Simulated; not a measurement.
# PRu: from a first guess to the relaxed rocksalt type

First guess:

```
CELL_PARAMETERS angstrom
0.00000 2.37296 2.37296
2.37296 0.00000 2.37296
2.37296 2.37296 0.00000
ATOMIC_POSITIONS crystal
Ru 0.00000 0.00000 0.00000
P 0.50000 0.50000 0.50000
```

Computed with DFT, PBE, PAW with the program's default frozen-core files, scalar-relativistic.

Cell and atoms relax within the symmetry of the start on a 15×15×15 k mesh with 0.08 eV Fermi–Dirac smearing.

The start is built from a prototype, known or not as a phase of this compound; the cutoff is 420 eV.

Spin polarisation is left out, and whether a magnetic state lies lower isn't shown here.

(1) What is the pressure of the first guess?

(2) What does it relax to?

(3) How much energy does the relaxation release?

Results:

(1) 18.34 GPa.

(2) a = 4.873 Å, b = 4.873 Å, c = 4.873 Å, α = 90.00°, β = 90.00°, γ = 90.00° (conventional cell), 14.46 Å³ per atom:
```
CELL_PARAMETERS angstrom
0.00000 2.43636 2.43636
2.43636 0.00000 2.43636
2.43636 2.43636 0.00000
ATOMIC_POSITIONS crystal
Ru 0.00000 0.00000 0.00000
P 0.50000 0.50000 0.50000
```

(3) 58 meV/atom.

The run behind this (2 atoms in its input) needed 12 s on one thread of Intel Xeon Platinum 8488C (Sapphire Rapids). Launch command: `dft run input.yaml --threads 1 --pin off --max-ram 2048MiB --backend cpu --events-out ev --progress --plain --runs-dir out`. The host was shared with other jobs. The program was a development build.
